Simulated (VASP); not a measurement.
# CaSe, energy difference of two geometries: which settings are enough?

CaSe, Fm-3m (no. 225), 2 atoms in the cell. R2SCAN, energy difference of two geometries; PAW potentials Se, Ca_sv (PBE set). VASP 6.6.1.

Wanted: energy difference within 0.125 meV/atom.

What the run is for: energy difference; Second geometry: last atom moved by 0.08 A along z, cell strained by +1.0% along z.

The series start from Plane-wave cutoff (eV): 340; k-point mesh: 7 × 7 × 7; Precision mode (PREC): Accurate; Aspherical gradient terms in the spheres (LASPH): yes; Electronic threshold (eV): 1e-6. Each series keeps the choices made before it, and each single choice may use up half of a tolerance. Times cover all steps of a run.

## Plane-wave cutoff (eV)

| Plane-wave cutoff (eV) | Energy difference (meV/atom) | Time (s) |
|---|---|---|
| 210 | 4.79 | 84 |
| 260 | 4.49 | 75 |
| 300 | 4.45 | 76 |
| 340 | 4.36 | 156 |
| 400 | 4.36 | 140 |
| 460 | 4.38 | 195 |
| 560 | 4.38 | 129 |
| 660 (reference) | 4.41 | 214 |

## k-point mesh

| k-point mesh | Energy difference (meV/atom) |
|---|---|
| 2 × 2 × 2 | -4.15 |
| 3 × 3 × 3 | 3.14 |
| 4 × 4 × 4 | 4.24 |
| 5 × 5 × 5 | 4.42 |
| 7 × 7 × 7 | 4.45 |
| 8 × 8 × 8 | 4.49 |
| 10 × 10 × 10 | 4.50 |
| 13 × 13 × 13 (reference) | 4.49 |

## Precision mode (PREC)

| Precision mode (PREC) | Energy difference (meV/atom) | Time (s) |
|---|---|---|
| SingleN | 5.54 | 77 |
| Normal | 4.32 | 72 |
| Accurate (reference) | 4.45 | 76 |

## Aspherical gradient terms in the spheres (LASPH)

| Aspherical gradient terms in the spheres (LASPH) | Energy difference (meV/atom) | Time (s) |
|---|---|---|
| yes | 4.45 | 76 |
| no | 4.52 | 51 |

## Electronic threshold (eV)

| Electronic threshold (eV) | Energy difference (meV/atom) | Time (s) |
|---|---|---|
| 0.001 | 4.37 | 53 |
| 0.0001 | 4.35 | 66 |
| 1e-5 | 4.45 | 76 |
| 1e-6 | 4.45 | 76 |
| 1e-7 (reference) | 4.44 | 115 |

## Question

The rows run from the loosest to the tightest (no order: aspherical gradient terms in the spheres). For each series: choose the loosest value from which every tighter one stays within half of the tolerance; where there is no order, keep the first row unless others stay within half of the tolerance and take at least 30 % less time, and then take the fastest.

## Answer

- Plane-wave cutoff (eV): 300
- k-point mesh: 7 × 7 × 7
- Precision mode (PREC): Accurate, the last of the list; the one before it is off by more than half of the tolerance
- Aspherical gradient terms in the spheres (LASPH): yes
- Electronic threshold (eV): 1e-5

## All choices together

| Input | Energy difference (meV/atom) | Time (s) |
|---|---|---|
| the program's defaults (naive) | 4.14 | 11 |
| chosen settings | 4.45 | 76 |
| reference settings throughout | 4.42 | 950 |

The tolerance is met.

## The input

INCAR:
```
SYSTEM = CaSe
METAGGA  = R2SCAN         ! meta-GGA
ISMEAR   = 0              ! smearing method
SIGMA    = 0.03           ! smearing width, eV
LWAVE    = .FALSE.        ! write WAVECAR
LCHARG   = .FALSE.        ! write CHGCAR
ISIF     = 2              ! what is computed and relaxed
PREC     = Accurate       ! precision mode
LASPH    = .TRUE.         ! aspherical terms in the spheres
LREAL    = .FALSE.        ! projectors in reciprocal space
ALGO     = Normal         ! electronic algorithm
EDIFF    = 1E-5           ! SCF threshold, eV
NELM     = 120            ! most SCF steps
GGA_COMPAT= .FALSE.      
ENCUT    = 300            ! plane-wave cutoff, eV
EFERMI   = MIDGAP       
LMIXTAU  = .TRUE.        
```

KPOINTS:
```
Automatic mesh
0
Gamma
  7 7 7
  0 0 0
```

POSCAR.step1:
```
CaSe
1.0
    0.0000000000      2.9560000000      2.9560000000
    2.9560000000      0.0000000000      2.9560000000
    2.9560000000      2.9560000000      0.0000000000
Se Ca
1 1
Direct
    0.5000000000      0.5000000000      0.5000000000
    0.0000000000      0.0000000000      0.0000000000
```

POSCAR.step2:
```
CaSe
1.0
    0.0000000000      2.9560000000      2.9855600000
    2.9560000000      0.0000000000      2.9855600000
    2.9560000000      2.9560000000      0.0000000000
Se Ca
1 1
Direct
    0.5000000000      0.5000000000      0.5000000000
    0.0135318000      0.0135318000     -0.0135318000
```

Commands (each step's output is kept before the next begins):
```
cat potpaw_PBE.64/Se/POTCAR potpaw_PBE.64/Ca_sv/POTCAR > POTCAR
cp POSCAR.step1 POSCAR
mpirun -np 1 vasp_std > vasp.out
cp POSCAR.step2 POSCAR
mpirun -np 1 vasp_std > vasp.out
```

The chosen input took VASP 6.6.1 76 s on 1 core (Intel Xeon Platinum 8259CL @ 2.50GHz (Skylake/Cascade Lake)), a shared host.

## An input that fails: tetrahedra on too few k points

VASP's message: IBZKPT: tetrahedron method fails for NKPT<4. NKPT = 1.

k mesh: 7 × 7 × 7 becomes 1 × 1 × 1.

Changes against the starting input:
```
- ISMEAR = 0
- NELM = 120
+ ISMEAR = -5
+ NELM = 78
```
